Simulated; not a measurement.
All numbers below come from an electronic-structure code, DFT PBE, scalar-relativistic, plane waves, PAW. All cells share a 420 eV cutoff and Γ-centred k meshes spaced at most about 0.3 Å⁻¹ (about 0.25 or finer for metals, 2π included). No spin polarisation.

All energies are static (0 K, no zero-point motion).

Two forms of TaGe3W2 were relaxed alike.

A.

```
CELL_PARAMETERS angstrom
3.43572 0.00000 0.00000
0.00000 3.43572 0.00000
0.00000 0.00000 8.45434
ATOMIC_POSITIONS crystal
Ta 0.00000 0.00000 0.00000
Ge 0.00000 0.00000 0.67836
Ge 0.00000 0.00000 0.32164
Ge 0.50000 0.50000 0.50000
W 0.50000 0.50000 0.19248
W 0.50000 0.50000 0.80752
```

B.

```
CELL_PARAMETERS angstrom
4.86682 -4.61668 0.00000
4.86682 4.61668 0.00000
0.00000 0.00000 4.37318
ATOMIC_POSITIONS crystal
Ta 0.87774 0.12226 0.75000
Ta 0.12226 0.87774 0.25000
Ge 0.27440 0.07146 0.75000
Ge 0.07146 0.27440 0.25000
Ge 0.40320 0.59680 0.25000
Ge 0.59680 0.40320 0.75000
Ge 0.72560 0.92854 0.25000
Ge 0.92854 0.72560 0.75000
W 0.21251 0.45539 0.75000
W 0.45539 0.21251 0.25000
W 0.54461 0.78749 0.75000
W 0.78749 0.54461 0.25000
```

Question: Which would you expect to be lower, and how large is the difference?

Answer: A is lower, by 63 meV/atom. A has space group P4/mmm (No. 123), 16.6 Å³/atom and no gap on its mesh; B has space group Cmcm (No. 63), 16.4 Å³/atom and no gap. Counting Ge atoms around Ta and W (those within 1.25 times the shortest such distance or 1.15 times the sum of covalent radii, 1.27 where that leaves under three), A has Ta 2, W 5 and B has Ta 7, W 7. Even the lower one lies +0.17 eV/atom against the reference forms of the elements (uncorrected), so neither is stable at this level. Both come from invented guesses. The lowest form computed isn't among them: it has space group P6_3/mcm (No. 193), 16.3 Å³/atom and lies 56 meV/atom below the best shown.

These runs have no spin–orbit coupling, which can matter for Ta and W. Cells relaxed within their symmetry can be saddle points. Some types were kept out of the candidates beforehand, so the set may lack a known form.
